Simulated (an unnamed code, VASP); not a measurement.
BeH8 in VASP and in the unnamed code

```xyz
9
Lattice="0.0000 3.1979 3.1979 3.1979 0.0000 3.1979 3.1979 3.1979 0.0000" Properties=species:S:1:pos:R:3 pbc="T T T"
Be    0.0000    0.0000    0.0000
H     1.2990    3.1979    3.1979
H     5.0969    3.1979    3.1979
H     3.1979    1.2990    3.1979
H     3.1979    5.0969    3.1979
H     3.1979    3.1979    1.2990
H     3.1979    3.1979    5.0969
H     1.5990    1.5990    1.5990
H     3.1979    3.1979    3.1979
```

Alike in both runs: task relaxation of cell and atoms; functional PBE; k mesh 6 × 6 × 6; occupations gaussian, width 0.1 eV; no spin polarisation.

```csv
,VASP,unnamed code
version,VASP 6.6.1,unnamed code
potentials or method,"VASP PAW PBE potentials, release 64 (Be, H)","scalar-relativistic, plane waves, PAW"
plane-wave cutoff (eV),600,420
valence electrons in the cell,10,10
```

The unnamed code gave:

* gap on the k mesh at the Fermi level, each at its own relaxed structure (eV): 0.14
* relaxed volume (Å³/atom): 4.92
* relaxed cell length with the largest relative difference (Å): 3.971
* energy change over the relaxation (meV/atom): -230

Question: Which values does VASP return?

Answer: gap on the k mesh at the Fermi level, each at its own relaxed structure (eV): 0.14; relaxed volume (Å³/atom): 4.96; relaxed cell length with the largest relative difference (Å): 3.982; energy change over the relaxation (meV/atom): -231.

Caveats: the volume moved by over 15 %. A k mesh can miss the band edges.

How long it took:

|  | VASP | unnamed code |
| --- | --- | --- |
| wall time | not given | 9.8 s |
| run on | 1 core | 1 thread |
| processor | AMD EPYC 9R45 (Zen 5) | Arm Neoverse V1 |
| launch command | `mpirun -np 1 vasp_std > vasp.out` | `dft run input.yaml --threads 1 --pin off --max-ram 2048MiB --backend cpu --events-out ev --progress --plain --runs-dir out` |

Each run was timed once on a host shared with other jobs, which can slow it. The unnamed code's time covers its whole relaxation, of 6 steps. The unnamed code was a development build.
